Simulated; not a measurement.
MoOS, MoOSe, MoOTe: one prototype (Janus 1T monolayer), with S, Se, Te on the same site. Each was relaxed with r2SCAN in a plane-wave code, and the gaps are read on those cells (d direct, i indirect). The cells were built from prototypes, so some may not be known phases; spin polarisation is off.

```tsv
compound	a (Å)	gap, PBE (eV)	gap, r2SCAN (eV)
MoOS	3.071	none (overlap 1.02)	none (overlap 1.06)
MoOTe	3.229	none (overlap 0.21)	none (overlap 0.21)
```

(1) Fill in the row for MoOSe.

## Answers

(1)

| compound | a (Å) | gap, PBE (eV) | gap, r2SCAN (eV) |
| --- | --- | --- | --- |
| MoOSe | 3.120 | none (overlap 0.10) | none (overlap 0.14) |

Mo is surrounded by 3 O at 2.06 Å and 3 Se at 2.53 Å; O is surrounded by 3 Mo at 2.06 Å; Se is surrounded by 3 Mo at 2.53 Å.

Spin-orbit coupling is left out, which matters wherever the heavy atoms make up the band edges.

Where bands overlap the cell is a metal at that level, and these k meshes limit energies, forces and stress.

Run times: 8 of the runs behind this (inputs of 3 atoms) took 5.9 to 50 s of wall time each (median 12 s), on 2 to 4 threads of AMD EPYC 7R13 (Zen 3) or Intel Xeon Platinum 8175M (Skylake/Cascade Lake), plus one NVIDIA H100 GPU for 2 of the runs. The hosts were shared with other jobs. The program was a development build.
